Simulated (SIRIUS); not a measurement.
Input of a SIRIUS 7.10.0 run:

sirius.json

```json
{
  "control": {
    "processing_unit": "cpu",
    "verbosity": 2,
    "num_bands_to_print": 25,
    "print_forces": true,
    "print_stress": true
  },
  "parameters": {
    "electronic_structure_method": "pseudopotential",
    "xc_functionals": ["XC_GGA_X_PBE", "XC_GGA_C_PBE"],
    "gk_cutoff": 9.2,
    "pw_cutoff": 18.4,
    "ngridk": [7, 7, 9],
    "shiftk": [0, 0, 0],
    "smearing": "fermi_dirac",
    "smearing_width": 0.0018374661,
    "num_bands": 25,
    "num_mag_dims": 0,
    "num_dft_iter": 100,
    "energy_tol": 1e-08,
    "density_tol": 1e-06
  },
  "iterative_solver": {
    "type": "davidson",
    "min_tolerance": 1e-09,
    "tolerance_scale": [0.1, 0.25]
  },
  "mixer": {
    "type": "anderson",
    "beta": 0.7,
    "max_history": 8
  },
  "settings": {
    "tol_ne": 1e-10,
    "pseudo_grid_cutoff": 6.5
  },
  "unit_cell": {
    "lattice_vectors": [
      [8.791950794821, 0.0, 0.0],
      [-4.395975397411, 7.61404670682, 0.0],
      [0.0, 0.0, 5.779935222042]
    ],
    "atom_coordinate_units": "lattice",
    "atom_types": ["Zr", "C", "N"],
    "atom_files": {
      "N": "N.json",
      "C": "C.json",
      "Zr": "Zr.json"
    },
    "atoms": {
      "Zr": [
        [0.33333, 0.66667, 0.0],
        [0.66667, 0.33333, 0.0]
      ],
      "C": [
        [0.0, 0.0, 0.0]
      ],
      "N": [
        [0.0, 0.0, 0.5]
      ]
    }
  }
}
```

Potentials or basis: PseudoDojo 0.4.1 PBE standard (scalar relativistic).

Launch:

```sh
$ upf_to_json N.upf
$ upf_to_json C.upf
$ upf_to_json Zr.upf
$ OMP_NUM_THREADS=1 sirius.scf --input=sirius.json --output=out.json --task=0
```

Predict the pressure.

0.4 GPa.

Estimate the band gap on the k mesh.

none (metal or under the smearing width).

Stress tensor (GPa, compression positive):
```
0.30 0.00 0.00
0.00 0.30 0.00
0.00 0.00 0.64
```

Run time: the PBE single point behind this (4 atoms in its input) took 6.2 min of wall time on one thread of Arm Neoverse V2. The host was shared with other jobs, which can slow a run.
